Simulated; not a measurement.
# Polymorphs of In4TeS

Level of theory: DFT PBE, scalar-relativistic, plane waves, PAW. All cells share a 420 eV cutoff and Γ-centred k meshes spaced at most about 0.3 Å⁻¹ (about 0.25 or finer for metals, 2π included). No spin polarisation.

Formation energies are uncorrected and refer to the elements' standard structures at the same level.

These are static total energies at zero pressure. Only the structures computed here compete, so a lower one can exist. No dispersion correction is applied, so the spacing and binding between layers, chains or molecules are poorly described (P4/mmm at 28.0 Å³/atom, Cmmm), and this can change margins and order among such cells. These runs have no spin–orbit coupling, which can matter for Te. The reference forms of S and Te are held partly by dispersion forces, which this level lacks.

Invented guesses were relaxed alike, and ends that match in structure were merged. ΔE counts from the first row. Coordination counts S or Te atoms around In (for each partner element, those within 1.25 times its shortest distance or 1.15 times the sum of covalent radii, where it is the nearest in units of that sum or under 1.3; the shortest distance is added where it exceeds 1.18 times the sum of covalent radii; a slash parts the counts of unlike sites). The ends were matched against large subsets of the Crystallography Open Database and the Materials Project, so a missing match doesn't prove that a structure is unreported.

| # | reached from | type and space group | atoms | Å³/atom | coordination | ΔE (meV/atom) | gap on mesh (eV) | in databases |
| --- | --- | --- | --- | --- | --- | --- | --- | --- |
| 1 | Ti4CuAg type (P4/mmm) | P4/mmm (No. 123) | 6 | 28.0 | In 4/4 from 3.1 Å | 0 | 0.00 | no match |
| 2 | random cell | P4/mmm (No. 123) | 6 | 30.9 | In 4 from 3.1 Å | 40 | 0.00 | no match |
| 3 | CaPbI4 type (Cmmm) | Cmmm (No. 65) | 6 | 41.0 | In 2 from 2.9 Å/3 | 204 | 0.00 | no match |
| 4 | random cell | P-6m2 (No. 187) | 6 | 52.2 | In 1/2 from 3.1 Å | 460 | 0.00 | no match |

The lowest: Space group P4/mmm (No. 123), tetragonal, a = 3.759 Å, c = 11.893 Å. Around In on its first site lie 4 Te at 3.27 Å, 9 In at 3.61–3.81 Å and 1 S at 4.04 Å; In on its second site has 4 S at 3.10 Å, 1 In at 3.18 Å and 8 In at 3.61–3.76 Å; Te is surrounded by 8 In at 3.27 Å and 4 Te at 3.76 Å; S has 8 In at 3.10 Å, 4 S at 3.76 Å and 2 In at 4.04 Å. Its energy over the elements is −0.13 eV/atom. Whether it is stable depends on the other phases of the system, which aren't compared here. An observed structure of this formula, if there is one, may be missing.

```cif
data_structure
_symmetry_space_group_name_H-M 'P 1'
_symmetry_Int_Tables_number 1
_cell_length_a 3.7594
_cell_length_b 3.7594
_cell_length_c 11.8925
_cell_angle_alpha 90.000
_cell_angle_beta 90.000
_cell_angle_gamma 90.000
_cell_volume 168.08
loop_
_atom_site_label
_atom_site_type_symbol
_atom_site_fract_x
_atom_site_fract_y
_atom_site_fract_z
_atom_site_occupancy
In1 In 0.50000 0.50000 0.16029 1
In2 In 0.00000 0.00000 0.63388 1
In3 In 0.00000 0.00000 0.36612 1
In4 In 0.50000 0.50000 0.83971 1
Te1 Te 0.00000 0.00000 0.00000 1
S1 S 0.50000 0.50000 0.50000 1
```

The second: Space group P4/mmm (No. 123), tetragonal, a = 4.601 Å, c = 8.770 Å. Around In lie 2 S at 3.06 Å, 4 In at 3.25 Å and 2 Te at 3.31 Å; Te is surrounded by 8 In at 3.31 Å; S has 8 In at 3.06 Å. Counting S or Te atoms around In, the first has In 4/4 from 3.1 Å and the second has In 4 from 3.1 Å. Cells relaxed within their symmetry can be saddle points. Some structure types and database cells were kept out of the candidates from the start, so a known form may be missing.
